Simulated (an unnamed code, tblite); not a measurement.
# Ba3MgTe4 with GFN2-xTB from a Python script

These are simulated results from tblite 0.8.0, not measurements. The cell was built from a prototype and was relaxed with r2SCAN in plane waves (unnamed code). It may be hypothetical. All runs are without spin polarisation.

The symmetry is Pm-3m (No. 221, cubic); a = 6.879 Å in the conventional setting, 40.70 Å³ an atom. Mg has 6 Te at 3.44 Å; Te has 6 Ba at 3.44 Å; Ba has 6 Te at 3.44 Å; Te has 2 Mg at 3.44 Å and 4 Ba at 3.44 Å.

tblite solves periodic systems at the zone centre alone, so the script builds a cluster of 2×2×2 conventional cells (64 atoms), which folds in a coarse mesh of k points.

run.py reads:

```python
import json
from ase import Atoms
from ase.build import make_supercell
from ase.units import Bohr, GPa, Hartree
from tblite.interface import Calculator

atoms = Atoms(['Mg', 'Te', 'Ba', 'Te', 'Ba', 'Te', 'Ba', 'Te'],
              cell=[[6.87946326, 0.0, 0.0], [0.0, 6.87946326, 0.0], [0.0, 0.0, 6.87946326]],
              scaled_positions=[[0.0, 0.0, 0.0], [0.5, 0.5, 0.5], [0.5, 0.5, 0.0], [0.0, 0.0, 0.5], [0.5, 0.0, 0.5], [0.0, 0.5, 0.0], [0.0, 0.5, 0.5], [0.5, 0.0, 0.0]],
              pbc=True)
cluster = make_supercell(atoms, [[2, 0, 0], [0, 2, 0], [0, 0, 2]])
calc = Calculator('GFN2-xTB', cluster.numbers, cluster.positions / Bohr, lattice=cluster.cell[:] / Bohr, periodic=cluster.pbc)
calc.set('temperature', 0.02 / Hartree)
calc.set('max-iter', 150)
res = calc.singlepoint()
levels = res.get('orbital-energies') * Hartree
nv = round(res.get('orbital-occupations').sum() / 2)
cells = len(cluster) // len(atoms)
out = {'energy_per_cell': res.get('energy') * Hartree / cells, 'homo': levels[nv - 1], 'lumo': levels[nv],
       'stress': (-res.get('virial') * Hartree / cluster.get_volume() / GPa).tolist(), 'charges': res.get('charges')[:len(atoms)].tolist(), 'electrons': 2 * nv / cells}
json.dump(out, open('results.json', 'w'))
for key, value in out.items():
    print(key, value)
```

Command: `python run.py`.

Output:

```
------------------------------------------------------------
  cycle        total energy    energy error   density error
------------------------------------------------------------
      1     -88.93109635021  -8.9052026E+01   6.8716695E-01
      2      177.6027575330   2.6653385E+02   1.6076245E+00
      3     -89.34221151563  -2.6694497E+02   5.8347795E-01
      4     -103.9078303208  -1.4565619E+01   7.2727298E-01
      5     -112.6848301867  -8.7769999E+00   7.5397267E-01
      6     -108.8231949688   3.8616352E+00   4.8968081E-01
      7     -108.9734887256  -1.5029376E-01   2.8138356E-01
      8     -109.2546930936  -2.8120437E-01   3.6839583E-01
      9     -109.3819131595  -1.2722007E-01   3.5706054E-01
     10     -114.9024931024  -5.5205799E+00   1.3575628E-01
     11     -115.9069961576  -1.0045031E+00   9.2198364E-02
     12     -116.2686960735  -3.6169992E-01   8.8728545E-02
     13     -116.3004118326  -3.1715759E-02   7.6612035E-02
     14     -116.2596710844   4.0740748E-02   6.9083802E-02
     15     -116.3207569598  -6.1085875E-02   5.0351497E-02
     16     -116.3253844986  -4.6275388E-03   4.3813386E-02
     17     -116.3214248705   3.9596281E-03   4.3324909E-02
     18     -116.3292935803  -7.8687098E-03   4.2778152E-02
     19     -116.3624922710  -3.3198691E-02   3.6798336E-02
     20     -116.3616652390   8.2703199E-04   3.6627502E-02
     21     -116.3622361057  -5.7086676E-04   3.6483919E-02
     22     -116.3747222572  -1.2486151E-02   3.2839040E-02
     23     -116.3880280364  -1.3305779E-02   2.9396359E-02
     24     -116.3965935063  -8.5654699E-03   2.7180076E-02
     25     -116.4092459014  -1.2652395E-02   1.9073533E-02
     26     -116.4119807370  -2.7348356E-03   1.5090015E-02
     27     -116.4123277674  -3.4703044E-04   1.4629326E-02
     28     -116.4135757706  -1.2480031E-03   1.1870474E-02
     29     -116.4158870251  -2.3112545E-03   9.8423462E-03
     30     -116.4175181401  -1.6311150E-03   1.0275657E-02
     31     -116.4185633153  -1.0451752E-03   9.4328148E-03
     32     -116.4188117931  -2.4847777E-04   8.3412579E-03
     33     -116.4188509086  -3.9115546E-05   7.4426420E-03
     34     -116.4188487269   2.1817163E-06   7.7608533E-03
     35     -116.4188750806  -2.6353659E-05   7.5486069E-03
     36     -116.4189145438  -3.9463206E-05   5.1240105E-03
     37     -116.4189243533  -9.8095002E-06   3.5687516E-03
     38     -116.4189239841   3.6917878E-07   3.5595675E-03
     39     -116.4189224702   1.5139462E-06   3.0569310E-03
     40     -116.4189189186   3.5515544E-06   2.0659821E-03
     41     -116.4189263951  -7.4765505E-06   1.8271132E-03
     42     -116.4189303114  -3.9162611E-06   1.8561284E-03
     43     -116.4189260500   4.2613717E-06   1.8308643E-03
     44     -116.4189239295   2.1205049E-06   2.0109498E-03
     45     -116.4189287713  -4.8418078E-06   1.9231270E-03
     46     -116.4189304957  -1.7243176E-06   1.8597678E-03
     47     -116.4189281238   2.3718444E-06   1.9163664E-03
     48     -116.4189328074  -4.6835571E-06   1.6211513E-03
     49     -116.4189355918  -2.7844617E-06   1.3922195E-03
     50     -116.4189362795  -6.8767814E-07   1.2298910E-03
     51     -116.4189362806  -1.0887646E-09   1.2118479E-03
     52     -116.4189361636   1.1701462E-07   1.2392590E-03
     53     -116.4189357944   3.6922810E-07   1.1275735E-03
     54     -116.4189354064   3.8793121E-07   9.8136111E-04
     55     -116.4189354380  -3.1608167E-08   9.5604416E-04
     56     -116.4189352882   1.4978716E-07   9.5027431E-04
     57     -116.4189349261   3.6209634E-07   8.3115470E-04
     58     -116.4189349387  -1.2511663E-08   6.9564055E-04
     59     -116.4189355689  -6.3025063E-07   3.2994779E-04
     60     -116.4189362982  -7.2932384E-07   2.4495321E-04
     61     -116.4189368400  -5.4179043E-07   2.0284561E-04
     62     -116.4189368763  -3.6259394E-08   1.9332359E-04
     63     -116.4189368773  -9.6713393E-10   1.9370664E-04
     64     -116.4189368417   3.5533304E-08   1.9896264E-04
     65     -116.4189367537   8.8001599E-08   2.0407071E-04
     66     -116.4189369234  -1.6973205E-07   1.7460470E-04
     67     -116.4189369459  -2.2465983E-08   1.7311497E-04
     68     -116.4189367735   1.7246089E-07   1.6708818E-04
     69     -116.4189369692  -1.9574804E-07   1.4641338E-04
     70     -116.4189372588  -2.8957832E-07   1.4272009E-04
     71     -116.4189373018  -4.3047152E-08   1.4815433E-04
     72     -116.4189373007   1.1339978E-09   1.4764286E-04
     73     -116.4189374406  -1.3992535E-07   1.5124048E-04
     74     -116.4189374404   2.4709834E-10   1.5480691E-04
     75     -116.4189374837  -4.3337280E-08   1.5221942E-04
     76     -116.4189375126  -2.8860370E-08   1.5876543E-04
     77     -116.4189374433   6.9275785E-08   1.6156596E-04
     78     -116.4189373240   1.1933736E-07   1.5397307E-04
     79     -116.4189373970  -7.3069899E-08   1.4706603E-04
     80     -116.4189375629  -1.6587744E-07   1.4161276E-04
     81     -116.4189375640  -1.1428796E-09   1.4180912E-04
     82     -116.4189375895  -2.5415545E-08   1.3646728E-04
     83     -116.4189376547  -6.5242816E-08   1.3041839E-04
     84     -116.4189375813   7.3363864E-08   1.3292442E-04
     85     -116.4189374407   1.4068010E-07   1.3735225E-04
     86     -116.4189374487  -8.0224680E-09   1.3739013E-04
     87     -116.4189373296   1.1907362E-07   1.3994790E-04
     88     -116.4189373302  -5.6475358E-10   1.4027702E-04
     89     -116.4189373360  -5.8752363E-09   1.4002799E-04
     90     -116.4189372918   4.4291497E-08   1.4207807E-04
     91     -116.4189372980  -6.2180021E-09   1.4151160E-04
     92     -116.4189373761  -7.8155153E-08   1.3803167E-04
     93     -116.4189374691  -9.2980812E-08   1.3548496E-04
     94     -116.4189374701  -9.6349595E-10   1.3524617E-04
     95     -116.4189374717  -1.6185027E-09   1.4188107E-04
     96     -116.4189375316  -5.9898866E-08   1.3665628E-04
     97     -116.4189375784  -4.6839617E-08   1.2847948E-04
     98     -116.4189375508   2.7618000E-08   1.3465650E-04
     99     -116.4189375843  -3.3471352E-08   1.3035282E-04
    100     -116.4189376636  -7.9360163E-08   1.1919507E-04
    101     -116.4189376570   6.6467010E-09   1.1995642E-04
    102     -116.4189376586  -1.6258355E-09   1.1959134E-04
    103     -116.4189377446  -8.5999133E-08   1.0895552E-04
    104     -116.4189377674  -2.2731001E-08   1.0567346E-04
    105     -116.4189377997  -3.2374942E-08   1.0369041E-04
    106     -116.4189379237  -1.2399609E-07   9.3676850E-05
    107     -116.4189379394  -1.5698404E-08   8.3901908E-05
    108     -116.4189379399  -4.3880277E-10   8.5363827E-05
    109     -116.4189379570  -1.7093143E-08   6.6211856E-05
    110     -116.4189379570  -5.9685590E-13   5.6725870E-05
    111     -116.4189379645  -7.5759061E-09   4.5400748E-05
    112     -116.4189379682  -3.7100278E-09   4.0533339E-05
    113     -116.4189379677   5.0071947E-10   4.0432252E-05
    114     -116.4189379637   4.0465125E-09   3.6669059E-05
    115     -116.4189379650  -1.3318129E-09   3.6291514E-05
    116     -116.4189379699  -4.8435851E-09   3.7716341E-05
    117     -116.4189379720  -2.1621815E-09   3.5532297E-05
    118     -116.4189379691   2.9193075E-09   3.8943785E-05
    119     -116.4189379658   3.3271448E-09   4.0849097E-05
    120     -116.4189379697  -3.8887009E-09   3.5870196E-05
    121     -116.4189379733  -3.6429810E-09   3.1958068E-05
    122     -116.4189379729   4.2199133E-10   2.1776505E-05
    123     -116.4189379749  -1.9910118E-09   1.7555044E-05
------------------------------------------------------------

energy_per_cell -395.99008272269236
homo -8.047256476324927
lumo -8.047256169037784
stress [[-1.569529357438033, -2.2442856477674087e-07, -2.239202580340904e-07], [-2.24428564782723e-07, -1.5695283885283917, -2.2409148819494875e-07], [-2.2392025804150548e-07, -2.2409148822354638e-07, -1.5695330381381067]]
charges [0.20291692507685974, -0.1875559084837033, 0.20280866953441568, -0.20799523196308473, 0.20281859245066952, -0.2079987080353579, 0.20281544793780504, -0.20799861082491566]
electrons 32.0
```

The cycle table is in hartree for the whole cluster, and the lines after it are in eV (the energy for one cell). The printed stress is in GPa and positive in compression, and the pressure is its mean diagonal.

GFN2-xTB gives no gap at the points read. On the same cell, plane-wave PBE (unnamed code, 4×4×4 k points and the special points) gives no gap at the points read and r2SCAN a gap of 0.32 eV; on shared hosts these took about 20 and 46 core-seconds on the 8-atom cell. Spin-orbit coupling, left out in all these runs, can cut or reorder the gap by tenths of an eV, up to about 1 eV with Pb or Bi.

The pressure on this cell is -1.6 GPa (positive in compression).

xTB was fitted mostly to molecules, and a small cluster samples few k points, so gaps, pressures and kinks along a curve can be far from a solid's.

Spin-orbit coupling is left out, which matters wherever the heavy atoms make up the band edges.
